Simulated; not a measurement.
Below is a relaxed structure of InCoC₆N₆. The cell was found from a structure generator's guess, not taken from experiment.

These are results of an electronic-structure code, DFT PBE, scalar-relativistic, plane waves, PAW, not measurements. Cutoff 420 eV, Γ-centred mesh, Gaussian smearing, no spin polarisation.

```cif
data_structure
_symmetry_space_group_name_H-M 'P 1'
_symmetry_Int_Tables_number 1
_cell_length_a 7.4273
_cell_length_b 7.4273
_cell_length_c 7.4273
_cell_angle_alpha 60.000
_cell_angle_beta 60.000
_cell_angle_gamma 60.000
_cell_volume 289.72
loop_
_atom_site_label
_atom_site_type_symbol
_atom_site_fract_x
_atom_site_fract_y
_atom_site_fract_z
_atom_site_occupancy
In1 In 0.50000 0.50000 0.50000 1
Co1 Co 0.00000 0.00000 0.00000 1
C1 C 0.82189 0.17811 0.17811 1
C2 C 0.17811 0.82189 0.17811 1
C3 C 0.17811 0.17811 0.82189 1
C4 C 0.17811 0.82189 0.82189 1
C5 C 0.82189 0.17811 0.82189 1
C6 C 0.82189 0.82189 0.17811 1
N1 N 0.71110 0.28890 0.28890 1
N2 N 0.28890 0.71110 0.28890 1
N3 N 0.28890 0.28890 0.71110 1
N4 N 0.28890 0.71110 0.71110 1
N5 N 0.71110 0.28890 0.71110 1
N6 N 0.71110 0.71110 0.28890 1
```

Energies over the elements count from the elements' standard structures at the same level (N₂ as a molecule), with no fitted energy shifts.

Task: Find its symmetry and describe it.

Result: Fm-3m (No. 225). Conventional cell: a = 10.504 Å. In has 6 N at 2.22 Å; around Co lie 6 C at 1.87 Å; around C lie 1 N at 1.16 Å and 1 Co at 1.87 Å; N has 1 C at 1.16 Å and 1 In at 2.22 Å.

Task: What is its formation energy per atom?

Result: +0.259 eV/atom. The separate elements lie lower, so it is unstable against them.

Task: Is it a metal?

Result: No, the gap on the 4×4×4 mesh is 4.08 eV.

Task: From what recipe could a structure generator have reached it?

Result: One such recipe: cyanide-bridged rock-salt net of two metals, 0 guest cations a cell (Fm-3m, No. 225). Other recipes can lead to the same cell.

The last run used a 4×4×4 mesh for its 14-atom cell and Gaussian smearing of 0.02 eV. Kohn–Sham gaps at this level usually fall short of measured ones. The reference form of C is held partly by dispersion forces, which this level lacks. Trial moments died out on the coarse mesh, so the last step has no spin; another magnetic start might hold. Symmetry constrained the relaxation, so the result can be a saddle point.

Wall time of the runs with 14 atoms in the input, where recorded: PBE single point, 21 s; PBE cell relaxation (2 runs), 32 to 83 s each. They ran on one thread of Intel Xeon Platinum 8488C (Sapphire Rapids). Launch command: `dft run input.yaml --threads 1 --pin off --max-ram 2560MiB --backend cpu --events-out ev --progress --plain --runs-dir out`. Each time covers all that its run computed. The hosts were shared with other jobs. The program was a development build.
